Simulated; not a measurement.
**Pr₄O: competing structures**

Theory: DFT PBE, scalar-relativistic, plane waves, PAW, and for the lanthanide a 4f-in-core norm-conserving potential. All cells share a 660 eV cutoff and Γ-centred k meshes spaced at most about 0.3 Å⁻¹ (about 0.25 or finer for metals, 2π included). No spin polarisation.

The zero of energy is the elements' standard structures at the same level (O₂ as a molecule); no fitted shifts are applied.

Temperature and zero-point effects are left out. Larger cells and other orderings weren't all tried, so the list isn't exhaustive.

Invented guesses were relaxed alike, and ends that match in structure were merged. ΔE counts from the first row. Coordination counts Pr atoms around O (those within 1.25 times the shortest such distance or 1.15 times the sum of covalent radii, 1.27 where that leaves under three). The ends were matched against large subsets of the Crystallography Open Database and the Materials Project, so a missing match doesn't prove that a structure is unreported.

```
#       reached from  type and space group  atoms  Å³/atom  coordination  ΔE (meV/atom)  gap on mesh (eV)  in databases                                                checks
1  Fe4N type (Pm-3m)       Pm-3m (No. 221)      5     27.7           O 6              0              0.00      no match  no imaginary mode at Γ (other wave vectors untested)
2  SnI4 type (P-43m)       P-43m (No. 215)      5     33.2           O 4             69              0.00      no match                                                     -
3        random cell       Im-3m (No. 229)      5     27.0           O 8            626              0.00      no match                                                     -
4        random cell      P4/mmm (No. 123)      5     28.1           O 8            679              0.00      no match                                                     -
```

The lowest: Space group Pm-3m (No. 221), cubic, a = 5.177 Å. Around Pr on a site of symmetry 4/mmm lie 2 O at 2.59 Å and 12 Pr at 3.66 Å; around Pr on a site of symmetry m-3m lie 12 Pr at 3.66 Å; O is surrounded by 6 Pr at 2.59 Å. Its energy over the elements is −1.06 eV/atom. Whether it is stable depends on the other phases of the system, which aren't compared here. An observed structure of this formula, if there is one, may be missing.

```cif
data_structure
_symmetry_space_group_name_H-M 'P 1'
_symmetry_Int_Tables_number 1
_cell_length_a 5.1768
_cell_length_b 5.1768
_cell_length_c 5.1768
_cell_angle_alpha 90.000
_cell_angle_beta 90.000
_cell_angle_gamma 90.000
_cell_volume 138.74
loop_
_atom_site_label
_atom_site_type_symbol
_atom_site_fract_x
_atom_site_fract_y
_atom_site_fract_z
_atom_site_occupancy
Pr1 Pr 0.00000 0.50000 0.50000 1
Pr2 Pr 0.50000 0.50000 0.00000 1
Pr3 Pr 0.50000 0.00000 0.50000 1
Pr4 Pr 0.00000 0.00000 0.00000 1
O1 O 0.50000 0.50000 0.50000 1
```

The second: Space group P-43m (No. 215), cubic, a = 5.496 Å. Pr has 1 O at 2.31 Å and 12 Pr at 3.77–4.00 Å; O has 4 Pr at 2.31 Å. Counting Pr atoms around O, the first has O 6 and the second has O 4. Shaken at random and relaxed again, row 1 came back. Cells without such a test can be saddle points. Some types were kept out of the candidates beforehand, so the set may lack a known form.

The lanthanide is trivalent by construction, without f bands, f moments or other valences. The reference runs of the other elements, and any phases without the lanthanide, used 420 eV, which shifts energies against them by under 10 meV/atom. The lanthanide's reference is the lowest of its hcp, dhcp and fcc cells.
